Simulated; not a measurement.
## A plane-wave run on LaMgGa

Input file of the program:

```yaml
crystal:
  lattice:
    - [7.70506614, 0.0355367, -0.01038596]
    - [-3.82175681, 6.65551155, -0.02189813]
    - [-0.00627937, -0.01891271, 4.64867216]
  atoms:
    - { symbol: Ga, position: [0.30182, 0.659296, 0.472909] }
    - { symbol: Ga, position: [0.688681, 0.330283, 0.459052] }
    - { symbol: Ga, position: [0.016543, 0.015436, 0.993958] }
    - { symbol: Mg, position: [0.276233, 0.013393, 0.534272] }
    - { symbol: Mg, position: [0.763126, 0.768826, 0.504725] }
    - { symbol: Mg, position: [0.982296, 0.24484, 0.490061] }
    - { symbol: La, position: [0.588792, 0.027117, 0.983] }
    - { symbol: La, position: [0.438747, 0.42327, 0.014273] }
    - { symbol: La, position: [0.009157, 0.565465, 0.024823] }
kpoints:
  mp_grid: { grid: [3, 3, 4], shift: [0.5, 0.0, 0.0] }
magnetization:
  spin_polarized: false
scf:
  occupations: { method: fermi_dirac, width: 0.0163 }
  lower_state_search: "off"
  max_iter: 200
hamiltonian:
  pseudopotentials: { kind: paw }
  xc: r2scan
basis:
  ecutwfc: 500
  fft_grid_basis: typed
output:
  forces: true
  stress: true
  eigenvalues: true
  bader: true
  populations: true
  elf: true
  write_potential: true
  volumetric_format: npy
  dos:
    e_range: [-12, 8]
    de: 0.05
    projected: { site_lists: { Ga: [Ga], La: [La], Mg: [Mg] } }
checkpoint:
  read: saved_state
```

The run starts from an earlier solution of this cell. 

Parts of the output:

```
La: projections on atomic orbitals take those of the free atom [Kr 4d10] 4f0 5s2 5p6 5d1 6s2, of charge +0.00 (hamiltonian.pseudopotentials.projection_atoms); the dataset's partial waves leave at most 1.9e-5 of an orbital's norm unspanned inside its sphere
Pseudopotentials: kind: paw
Pseudopotential: Ga, paw, valence charge 13, recommended cutoff 500 eV (meta_gga), Ga.paw
Pseudopotential: Mg, paw, valence charge 10, recommended cutoff 500 eV (meta_gga), Mg.paw
Pseudopotential: La, paw, valence charge 11, recommended cutoff 500 eV (meta_gga), La.paw
Functional definition: r2SCAN
  exchange = r2scan_x(k0 = k0, k1 = k1, a1 = a1)
  correlation = r2scan_c
Crystal: 9 atoms, lattice volume = 239.016 Å³
Basis set: ecut = 500 eV, 6057 PW (Γ), exchange–correlation on 240×240×144 points (64 copies of the dense FFT grid, shifted against one another)
Bands: 62, of which v1, the nominal top of the filled ones, is band 51 counted from 1 (50 counted from 0)
Symmetry: 1 space group operations
Space group: P1 (ITA 1), of the structure as read, at distance tolerance 6.2e-5 Å
k-points: 19 of 36 (time reversal used)
Initial density: read from a saved state, or passed on in memory by an earlier SCF of this step, an earlier step, the calling program or the single point that the run made first
Functional: x = r2scan, c = r2scan; τ floored in thin density (d = 2e-4 eV/Å³)
SCF iter   1: F=-35948.0852 eV  Δρ=6.06e-4  dr2=3.77e-4  dr2_τ=3.01e-4
SCF iter   2: F=-35948.0854 eV  Δρ=3.26e-4  dr2=1.00e-4  dr2_τ=2.48e-5
SCF iter   3: F=-35948.0854 eV  Δρ=7.55e-5  dr2=2.35e-5  dr2_τ=9.40e-7
SCF iter   4: F=-35948.0853 eV  Δρ=2.64e-5  dr2=2.90e-6  dr2_τ=1.08e-7
SCF iter   5: F=-35948.0853 eV  Δρ=1.12e-5  dr2=2.78e-7  dr2_τ=2.40e-8
SCF iter   6: F=-35948.0853 eV  Δρ=3.13e-6  dr2=5.05e-8  dr2_τ=1.34e-9
Free energy (F): -35948.0853 eV
Harris-Foulkes:  -35948.0853 eV  (|F-HF|=8.51e-10)
Internal energy: -35948.0843 eV  (E = F + TS)
E sigma→0 (E₀):  -35948.0848 eV
Entropy (-TS):   -0.0010 eV (-0.112 meV/atom)
Fermi energy:    8.9155 eV
--- Per-component energies (eV) ---
  E_band       = -1378.2092
  E_kinetic    = 1142.4492
  E_local      = -12154.7780  (includes V_loc(G=0)·N_el)
  E_nonlocal   = 1838.1149
  E_hartree    = 5050.7805
  E_xc         = -663.3952
  E_vxc        = -776.1170  (∫ρ·V_xc dr)
  E_paw        = -23200.4527  (= ΣΔE_a)
  E_vpaw       = -1571.5553  (= ΣTr[D̂ρ^β])
  E_aug_tail   = -0.0001  (compensation charges beyond the density's cutoff)
  E_vtau       = 42.1187  (kinetic-family band-sum trace: ∫τ·v_τ [+ j·A + Jᵃ·Aᵃ] dr)
  E_ewald      = -7958.9706
  E_core_change = -1.8323  (= ΣΔE_core)
  E_smearing   = -0.0010  (= −TS)
--- Forces (eV/Å), atoms counted from 1 ---
  atom   1  Ga     1.2797     0.3090     0.5703
  atom   2  Ga    -0.9433     0.3384     0.7864
  atom   3  Ga    -0.1507    -0.0466     0.1497
  atom   4  Mg    -0.8557    -0.2549    -0.6674
  atom   5  Mg     0.1077     0.0201    -0.0329
  atom   6  Mg     1.1072    -0.3537     0.1939
  atom   7  La     0.5179    -1.1895     0.2147
  atom   8  La    -0.5139     0.3248    -0.1061
  atom   9  La    -0.5488     0.8523    -1.1086
--- Stress (GPa, compression-positive) ---
       -0.6972       0.3689       1.2773
        0.3689      -1.2236       0.3556
        1.2773       0.3556       0.7859
  P = ⅓ Tr σ = -0.3783 GPa (-3.783 kbar)
--- Löwdin populations: 9 sites ---
  site symbol       q [e]
     0     Ga     14.2040
     1     Ga     14.2027
     2     Ga     14.6775
     3     Mg      8.6280
     4     Mg      8.6970
     5     Mg      8.6009
     6     La     10.9053
     7     La     10.7625
     8     La     10.8342
  spilling = 0.0048 (of n_electrons = 102.0000)
```

Origin: a known structure type with other elements, at an estimated volume, so it need not be a known compound. Caveats: atoms or cell far from equilibrium; f levels without a U or exact exchange are poorly placed.

Run time: the run behind this (9 atoms in its input) needed 1.7 min (wall time) on one thread (processor not recorded). The program was a development build.
